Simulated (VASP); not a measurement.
## Input and output of a VASP PBE single-point calculation on MoSe$_{2}$ (1T (CdI2) bulk)

INCAR

```
LASPH = .TRUE.
PREC = Accurate
ISMEAR = -1
IBRION = -1
LCHARG = .FALSE.
GGA = PE
LWAVE = .FALSE.
NBANDS = 20
ENCUT = 520
NELM = 120
LREAL = .FALSE.
NSW = 0
ISIF = 2
EDIFF = 1E-7
SIGMA = 0.02
```

KPOINTS

```
KPOINTS created by Atomic Simulation Environment
0
Gamma
12 12 4
0 0 0
```

KPOINTS_OPT

```
special points
7
Reciprocal
0.0000000000 0.0000000000 0.0000000000 1
0.5000000000 0.0000000000 0.0000000000 1
0.3333333333 0.3333333333 0.0000000000 1
0.0000000000 0.0000000000 0.5000000000 1
0.5000000000 0.0000000000 0.5000000000 1
0.3333333333 0.3333333333 0.5000000000 1
0.2000000000 0.2000000000 0.5000000000 1
```

POSCAR

```
Mo Se
 1.0000000000000000
     3.3028517915759221   -0.0000000000293316    0.0000000000000000
    -1.6514258957625592    2.8603535564543603    0.0000000000000000
     0.0000000000000000    0.0000000000000000    6.5200580410281717
 Mo  Se
   1   2
Cartesian
  0.0000000000000000  0.0000000000000000  0.0000000000000000
  0.0000000000169344  1.9069023709597965  1.6849302138856392
  1.6514258957964287  0.9534511854652323  4.8351278271425313
```

VASP ran with the recommended PBE PAW datasets (26 valence electrons in the cell).

Command

```
mpirun -np 1 vasp_std
```

From OUTCAR

```
k-points           NKPTS =     69   k-points in BZ     NKDIM =     69   number of bands    NBANDS=     20

   NELECT =      26.0000    total number of electrons

   dimension x,y,z NGX =    28 NGY =   28 NGZ =   48
   dimension x,y,z NGXF=    56 NGYF=   56 NGZF=   96

  energy-cutoff  :      520.00
  volume of cell :       61.60
      direct lattice vectors                 reciprocal lattice vectors
     3.302851792 -0.000000000  0.000000000     0.302768657  0.174803565  0.000000000
    -1.651425896  2.860353556  0.000000000     0.000000000  0.349607131  0.000000000
     0.000000000  0.000000000  6.520058041     0.000000000  0.000000000  0.153372868

 k-points in reciprocal lattice and weights: KPOINTS created by Atomic Simulation Env
   0.00000000  0.00000000  0.00000000       0.002
   0.08333333 -0.00000000  0.00000000       0.010
   0.16666667 -0.00000000  0.00000000       0.010
   0.25000000 -0.00000000  0.00000000       0.010
   0.33333333 -0.00000000  0.00000000       0.010
   0.41666667 -0.00000000  0.00000000       0.010
   0.50000000 -0.00000000  0.00000000       0.005
   0.08333333  0.08333333  0.00000000       0.010
   ...

 E-fermi :   6.6825

 k-point     1 :       0.0000    0.0000    0.0000
  band No.  band energies     occupation
      1     -54.9539      2.00000
      2     -29.0428      2.00000
      3     -28.9689      2.00000
      4     -28.9689      2.00000
      5      -8.4537      2.00000
      6      -7.2217      2.00000
      7      -0.0482      2.00000
      8       3.3905      2.00000
      9       3.3905      2.00000
     10       5.1088      2.00000
     11       5.1407      2.00000
     12       5.8386      2.00000
     13       5.8386      2.00000
     14       7.0820      0.00000
     15       7.0820      0.00000
     16       9.8258      0.00000
     17       9.8258      0.00000
     18      12.1060      0.00000
     19      12.6887      0.00000
     20      16.3684      0.00000

 k-point     2 :       0.0833   -0.0000    0.0000
  band No.  band energies     occupation
      1     -54.9523      2.00000
      2     -29.0393      2.00000
      3     -28.9860      2.00000
      4     -28.9728      2.00000
      5      -8.3541      2.00000
      6      -7.1803      2.00000
      7       0.0866      2.00000
      8       3.0852      2.00000
      9       3.4423      2.00000
     10       5.0547      2.00000
     11       5.1816      2.00000
     12       5.5820      2.00000
     13       5.5894      2.00000
     14       6.8969      0.00004
     15       7.2640      0.00000
     16       9.4437      0.00000
     17       9.7741      0.00000
     18      12.5623      0.00000
     19      13.3225      0.00000
     20      15.9352      0.00000

 k-point     3 :       0.1667   -0.0000    0.0000
  band No.  band energies     occupation
      1     -54.9481      2.00000
      2     -29.0333      2.00000
      3     -29.0289      2.00000
      4     -28.9836      2.00000
      5      -8.0675      2.00000
      6      -7.0627      2.00000
      7       0.4698      2.00000
      8       2.5239      2.00000
      9       3.5405      2.00000
     10       4.0228      2.00000
     11       5.1843      2.00000
     12       5.2027      2.00000
     13       5.3906      2.00000
     14       6.7526      0.05849
     15       7.4625      0.00000
     16       9.1441      0.00000
     17       9.7409      0.00000
     18      13.3037      0.00000
     19      14.1819      0.00000
     20      15.7211      0.00000

 k-point     4 :       0.2500   -0.0000    0.0000
  band No.  band energies     occupation
      1     -54.9424      2.00000
      2     -29.0958      2.00000
      3     -29.0161      2.00000
      4     -28.9983      2.00000
      5      -7.6348      2.00000
      6      -6.8879      2.00000
      7       1.0106      2.00000
      8       2.0544      2.00000
      9       2.6217      2.00000
     10       3.5293      2.00000
     11       4.7557      2.00000
     12       5.0366      2.00000
     13       5.0967      2.00000
     14       6.8912      0.00006
     15       7.4803      0.00000
     16       9.5107      0.00000
     17       9.8389      0.00000
     18      13.4682      0.00000
     19      13.9283      0.00000
     20      14.9120      0.00000

 k-point     5 :       0.3333   -0.0000    0.0000
  band No.  band energies     occupation
      1     -54.9367      2.00000
      2     -29.1581      2.00000
      3     -29.0129      2.00000
      4     -29.0028      2.00000
      5      -7.1468      2.00000
      6      -6.6789      2.00000
      7       1.1674      2.00000
      8       1.4753      2.00000
      9       2.0885      2.00000
     10       3.3656      2.00000
     11       3.8894      2.00000
     12       4.9624      2.00000
     13       5.1143      2.00000
     14       7.3269      0.00000
     15       7.4647      0.00000
     16       9.9816      0.00000
     17      10.0159      0.00000
     18      12.8294      0.00000
     19      13.3981      0.00000
     20      14.1174      0.00000

 k-point     6 :       0.4167   -0.0000    0.0000
  band No.  band energies     occupation
      1     -54.9325      2.00000
      2     -29.2034      2.00000
      3     -29.0236      2.00000
      4     -28.9930      2.00000
      5      -6.7894      2.00000
      6      -6.4388      2.00000
      7       0.2756      2.00000
      8       1.5031      2.00000
      9       2.2810      2.00000
     10       3.2004      2.00000
     11       3.3823      2.00000
     12       4.8580      2.00000
     13       5.2222      2.00000
     14       7.5228      0.00000
     15       7.8223      0.00000
     16      10.0231      0.00000
     17      10.0801      0.00000
     18      12.2507      0.00000
     19      13.1003      0.00000
     20      14.0438      0.00000

 k-point     7 :       0.5000   -0.0000    0.0000
  band No.  band energies     occupation
      1     -54.9309      2.00000
      2     -29.2198      2.00000
      3     -29.0275      2.00000
      4     -28.9894      2.00000
      5      -6.6835      2.00000
      6      -6.2984      2.00000
      7      -0.0832      2.00000
      8       1.5966      2.00000
      9       2.1417      2.00000
     10       3.1365      2.00000
     11       3.3952      2.00000
     12       4.8173      2.00000
     13       5.2594      2.00000
     14       7.5706      0.00000
     15       8.0566      0.00000
     16       9.8622      0.00000
     17      10.1129      0.00000
     18      11.9600      0.00000
     19      13.2416      0.00000
     20      14.2290      0.00000

 k-point     8 :       0.0833    0.0833    0.0000
  band No.  band energies     occupation
      1     -54.9495      2.00000
      2     -29.0326      2.00000
      3     -29.0170      2.00000
      4     -28.9810      2.00000
      5      -8.1608      2.00000
      6      -7.1008      2.00000
      7       0.3469      2.00000
      8       2.6806      2.00000
      9       3.4903      2.00000
     10       4.6142      2.00000
     11       4.7709      2.00000
     12       5.3645      2.00000
     13       5.5836      2.00000
     14       6.8997      0.00004
     15       7.2741      0.00000
     16       9.3590      0.00000
     17       9.5304      0.00000
     18      13.1528      0.00000
     19      14.2072      0.00000
     20      15.6468      0.00000

 k-point     9 :       0.1667    0.0833    0.0000
  band No.  band energies     occupation
      1     -54.9445      2.00000
      2     -29.0696      2.00000
      3     -29.0212      2.00000
      4     -28.9959      2.00000
      5      -7.7993      2.00000
      6      -6.9547      2.00000
      7       0.8248      2.00000
      8       2.2042      2.00000
      9       3.1433      2.00000
     10       3.6852      2.00000
     11       4.3800      2.00000
     12       5.2183      2.00000
     13       5.4543      2.00000
     14       6.9428      0.00000
     15       7.3301      0.00000
     16       9.2067      0.00000
     17       9.7722      0.00000
     18      13.6519      0.00000
     19      14.7492      0.00000
     20      15.4767      0.00000

 k-point    10 :       0.2500    0.0833    0.0000
  band No.  band energies     occupation
      1     -54.9388      2.00000
      2     -29.1296      2.00000
      3     -29.0140      2.00000
      4     -29.0071      2.00000
      5      -7.3300      2.00000
      6      -6.7659      2.00000
      7       1.3434      2.00000
      8       1.7949      2.00000
      9       2.0727      2.00000
     10       3.3043      2.00000
     11       4.2326      2.00000
     12       4.4711      2.00000
     13       5.5953      2.00000
     14       7.0493      0.00000
     15       7.5367      0.00000
     16       9.2352      0.00000
     17      10.2290      0.00000
     18      13.4846      0.00000
     19      14.2135      0.00000
     20      14.3511      0.00000

 ...

  Total        0.7290517      0.7290517      1.6117843      0.0000000     -0.0000000     -0.0000000
  in kB       18.9630693     18.9630693     41.9234721      0.0000000     -0.0000000     -0.0000000
  external PRESSURE =      26.6165369 kB  Pullay stress =       0.0000000 kB

 POSITION                                       TOTAL-FORCE (eV/Angst)
 -----------------------------------------------------------------------------------
      0.00000      0.00000      0.00000        -0.000000      0.000000      0.000000
      0.00000      1.90690      1.68493        -0.000000      0.000000      0.272021
      1.65143      0.95345      4.83513         0.000000     -0.000000     -0.272021
 -----------------------------------------------------------------------------------
    total drift:                               -0.000000      0.000000     -0.000000

  FREE ENERGIE OF THE ION-ELECTRON SYSTEM (eV)
  ---------------------------------------------------
  free  energy   TOTEN  =       -19.2522684930 eV

  energy  without entropy=      -19.2506687375  energy(sigma->0) =      -19.25146862
```

- gap between bands v and c: -0.87 eV (bands overlap: a metal)
- least direct gap: 0.00 eV
- pressure: 2.7 GPa
- largest force: 0.27 eV/Å

Band v is the last that the valence electrons fill when counted band by band, and c is the next.

The run took about 2.2 min on one core of a shared host (Intel Xeon Platinum 8488C) and held 0.27 GiB at most.
